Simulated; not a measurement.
GaAs as a honeycomb monolayer was relaxed with 5 functionals in a plane-wave code, cell and atoms free, the symmetry of the start kept (meshes: PBE 12×12×1, r2SCAN 6×6×1, PBEsol 6×6×1, LDA 6×6×1, HSE06 6×6×1). The calculation is spin-unpolarised, and the structure need not be a phase that has been made.

The r2SCAN result:
```xyz
2
Lattice="3.9939 0.0000 0.0000 -1.9970 3.4588 0.0000 0.0000 0.0000 24.6000" Properties=species:S:1:pos:R:3 pbc="T T F"
Ga    0.0000    2.3059    7.9420
As    1.9970    1.1529    8.4580
```
Periodic in the plane only; c spans the vacuum.

The sheet's in-plane cell has a = 3.994 Å, b = 3.994 Å (γ = 120.0°), and its outermost atoms lie 0.52 Å apart along the normal. Around Ga lie 3 As at 2.36 Å; around As lie 3 Ga at 2.36 Å.

Problem. What lattice does LDA give?

Solution. a = 3.952 Å; the area differs by -2.1 % from r2SCAN's. Around Ga lie 3 As at 2.35 Å; around As lie 3 Ga at 2.35 Å.

Problem. What lattice does PBEsol give?

Solution. a = 3.987 Å; the area differs by -0.3 % from r2SCAN's. Ga is surrounded by 3 As at 2.37 Å; As is surrounded by 3 Ga at 2.37 Å.

Problem. Held at the r2SCAN cell, what mean stress do LDA and PBE find, and does its sign point to their own minimum?

Solution. Yes. LDA -0.77 N/m, and its relaxed area is -2.1 % from r2SCAN's; PBE +1.22 N/m, and its relaxed area is +2.5 % from r2SCAN's. Compression counts positive, so a positive stress asks for a larger cell.

Time and hardware: 7 timed runs behind this (inputs of 2 atoms) took 5.3 to 67 s of wall time each (median 12 s), on 2 threads of AMD EPYC 7R13 (Zen 3), plus one NVIDIA H100 GPU for 5 of the runs. Among them: LDA single point, 5.3 s on 2 threads; HSE06 relaxation, 67 s on one NVIDIA H100 GPU, with 2 threads. This isn't a like-for-like benchmark. The hosts were shared, and the program was a development build.
